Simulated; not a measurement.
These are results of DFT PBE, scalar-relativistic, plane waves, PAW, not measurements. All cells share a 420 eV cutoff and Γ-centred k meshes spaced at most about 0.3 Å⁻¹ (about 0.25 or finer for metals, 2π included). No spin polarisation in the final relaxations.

Temperature and zero-point effects are left out. All come from trial cells, and lower structures may exist.

Question: These unrelaxed guesses for BaSbH₅ are each relaxed within their symmetry. Order them by the energy at which they end, lowest first.
1.

```cif
data_structure
_symmetry_space_group_name_H-M 'P4/mmm'
_symmetry_Int_Tables_number 123
_cell_length_a 3.7628
_cell_length_b 3.7628
_cell_length_c 6.6334
_cell_angle_alpha 90.000
_cell_angle_beta 90.000
_cell_angle_gamma 90.000
_cell_volume 93.92
loop_
_atom_site_label
_atom_site_type_symbol
_atom_site_symmetry_multiplicity
_atom_site_Wyckoff_symbol
_atom_site_fract_x
_atom_site_fract_y
_atom_site_fract_z
_atom_site_occupancy
Ba1 Ba 1 c 0.50000 0.50000 0.00000 1
Sb1 Sb 1 b 0.00000 0.00000 0.50000 1
H1 H 4 i 0.00000 0.50000 0.28575 1
H2 H 1 a 0.00000 0.00000 0.00000 1
```

2.

```cif
data_structure
_symmetry_space_group_name_H-M 'P4/mmm'
_symmetry_Int_Tables_number 123
_cell_length_a 3.8070
_cell_length_b 3.8070
_cell_length_c 6.6359
_cell_angle_alpha 90.000
_cell_angle_beta 90.000
_cell_angle_gamma 90.000
_cell_volume 96.18
loop_
_atom_site_label
_atom_site_type_symbol
_atom_site_symmetry_multiplicity
_atom_site_Wyckoff_symbol
_atom_site_fract_x
_atom_site_fract_y
_atom_site_fract_z
_atom_site_occupancy
Ba1 Ba 1 b 0.00000 0.00000 0.50000 1
Sb1 Sb 1 c 0.50000 0.50000 0.00000 1
H1 H 1 a 0.00000 0.00000 0.00000 1
H2 H 4 i 0.50000 0.00000 0.72113 1
```

Answer: 1 (ends in P4/mmm, 0 meV/atom), 2 (ends in P4/mmm, 176 meV/atom). Even the lowest end lies +0.11 eV/atom against the elements.

These runs have no spin–orbit coupling, which can matter for Sb. With hydrogen, zero-point motion can shift such differences by 10 meV/atom or more. Cells relaxed within their symmetry can be saddle points. Some types were kept out of the candidates beforehand, so the set may lack a known form.

Of two of the runs behind this (PBE cell relaxation; inputs of 7 atoms), the shorter took 98 s of wall time and the longer 1.8 min, on one thread of Arm Neoverse N1. Launch command: `dft run input.yaml --threads 1 --pin off --max-ram 2048MiB --backend cpu --events-out ev --progress --plain --runs-dir out`. The hosts were shared, and the program was a development build.
